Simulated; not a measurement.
## Relaxing SbRh in the zincblende type

First guess:

```
CELL_PARAMETERS angstrom
0.00000 3.11210 3.11210
3.11210 0.00000 3.11210
3.11210 3.11210 0.00000
ATOMIC_POSITIONS crystal
Rh 0.00000 0.00000 0.00000
Sb 0.25000 0.25000 0.25000
```

Theory: DFT, PBE, PAW with the program's default frozen-core files, scalar-relativistic.

Cell and atoms relax within the symmetry of the start on a 11×11×11 k mesh with 0.08 eV Fermi–Dirac smearing.

The start is built from a prototype, known or not as a phase of this compound; the cutoff is 420 eV.

No spin–orbit coupling, which matters for the heavy atoms here.

(1) What is the pressure of the first guess?

(2) What does it relax to?

(3) How much energy does the relaxation release?

Results:

(1) -9.48 GPa.

(2) a = 5.904 Å, b = 5.904 Å, c = 5.904 Å, α = 90.00°, β = 90.00°, γ = 90.00° (conventional cell), 25.73 Å³ per atom:
```cif
data_structure
_symmetry_space_group_name_H-M 'F-43m'
_symmetry_Int_Tables_number 216
_cell_length_a 5.9044
_cell_length_b 5.9044
_cell_length_c 5.9044
_cell_angle_alpha 90.000
_cell_angle_beta 90.000
_cell_angle_gamma 90.000
_cell_volume 205.84
loop_
_atom_site_label
_atom_site_type_symbol
_atom_site_symmetry_multiplicity
_atom_site_Wyckoff_symbol
_atom_site_fract_x
_atom_site_fract_y
_atom_site_fract_z
_atom_site_occupancy
Rh1 Rh 4 a 0.00000 0.00000 0.00000 1
Sb1 Sb 4 d 0.25000 0.25000 0.75000 1
```

(3) 153 meV/atom.

Run time: the run behind this (2 atoms in its input) took 7.9 s (wall time) on one thread (processor not recorded). Launch command: `dft run input.yaml --threads 1 --pin off --max-ram 2048MiB --backend cpu --events-out ev --progress --plain --runs-dir out`. The program was a development build.
